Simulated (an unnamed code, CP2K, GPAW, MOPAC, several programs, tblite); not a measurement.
**Many methods on one cell: Sn₂TeS (ordering on rocksalt)**

Sn₂TeS as one 4-atom ordering (R-3m) on the rocksalt lattice, relaxed with r2SCAN in the unnamed code, was computed with several methods. The symmetry is R-3m (No. 166, trigonal); conventional cell a = 4.314 Å, c = 20.933 Å, 28.11 Å³ an atom. S is surrounded by 6 Sn at 2.94 Å; Te is surrounded by 6 Sn at 3.15 Å; Sn is surrounded by 3 S at 2.94 Å and 3 Te at 3.15 Å. Note: simulated data, non-magnetic, for a generated structure that need not be the stable one.

```cif
data_structure
_symmetry_space_group_name_H-M 'P 1'
_symmetry_Int_Tables_number 1
_cell_length_a 7.4089
_cell_length_b 7.4089
_cell_length_c 7.4089
_cell_angle_alpha 33.849
_cell_angle_beta 33.849
_cell_angle_gamma 33.849
_cell_volume 112.45
loop_
_atom_site_label
_atom_site_type_symbol
_atom_site_fract_x
_atom_site_fract_y
_atom_site_fract_z
_atom_site_occupancy
S1 S 0.00000 0.00000 0.00000 1
Te1 Te 0.50000 0.50000 0.50000 1
Sn1 Sn 0.25895 0.25895 0.25895 1
Sn2 Sn 0.74105 0.74105 0.74105 1
```

Gaps and times are for a single point on this cell; volume and bulk modulus come from each method's own relaxation or energy curve at fixed shape, which is too stiff where a cell has free coordinates or axes. Times are rough, from shared hosts (Arm Neoverse V2), and each method has its own mesh and cell size. A double dagger marks a value from a curve with shape and coordinates held. PM6 (MOPAC), PM7 (MOPAC), GFN1-xTB (tblite) treat a cluster of cells at its zone centre, which samples few k points: where these miss a band edge, the gap comes out too large for that reason alone. Gaps from k meshes are read at a limited set of points (mesh, symmetry points, PBE's band edges), so each method's own least gap may be somewhat smaller. xTB and the PM methods were fitted mostly to molecules, and can miss a solid's gap by electronvolts. Minimal bases can be far off for gaps. Curves at held shape can't give the bulk modulus of a layered or molecular crystal, so none is listed. d marks a direct gap, i an indirect one (no mark: not told apart), a dash a value that wasn't computed or didn't pass its checks.

| method | kind | gap (eV) | own volume (Å³/atom) | bulk modulus (GPa) | atoms computed | processor time |
| --- | --- | --- | --- | --- | --- | --- |
| light PBE (260 eV and a coarse mesh) | light plane-wave | 0.01 | – | – | 4 | 1.7 s |
| GFN1-xTB (tblite) | tight binding | 1.53 | – | – | 108 | – |
| PBE/single zeta (GPAW) | small basis | 0.04 i | – | – | 4 | – |
| PBE | semilocal | 0.03 i | 28.65 | – | 4 | 11 s |
| PM7 (MOPAC) | semi-empirical | 5.50 | – | – | 108 | – |
| PM6 (MOPAC) | semi-empirical | 3.15 | – | – | 108 | – |
| PBE/SZV (CP2K) | small basis | 0.07 i | 29.37‡ | – | 4 | – |
| r2SCAN | semilocal | overlap 0.07 | 28.11 | – | 4 | 32 s |
| PBE/DZVP (CP2K) | small basis | 0 | 29.12‡ | – | 4 | – |

Volumes against r2SCAN's: PBE +1.9 %.

Runs without a result: GFN2-xTB (tblite) (single point).

With r2SCAN the bands overlap or touch, or nearly. Semilocal functionals can close a real gap, so this doesn't show a metal; small gaps of other methods may in turn close between the points read or with spin-orbit coupling, and the solid may be a semimetal.

No spin-orbit coupling is included; it can move band edges with weight on the heavy atoms by tenths of an eV.
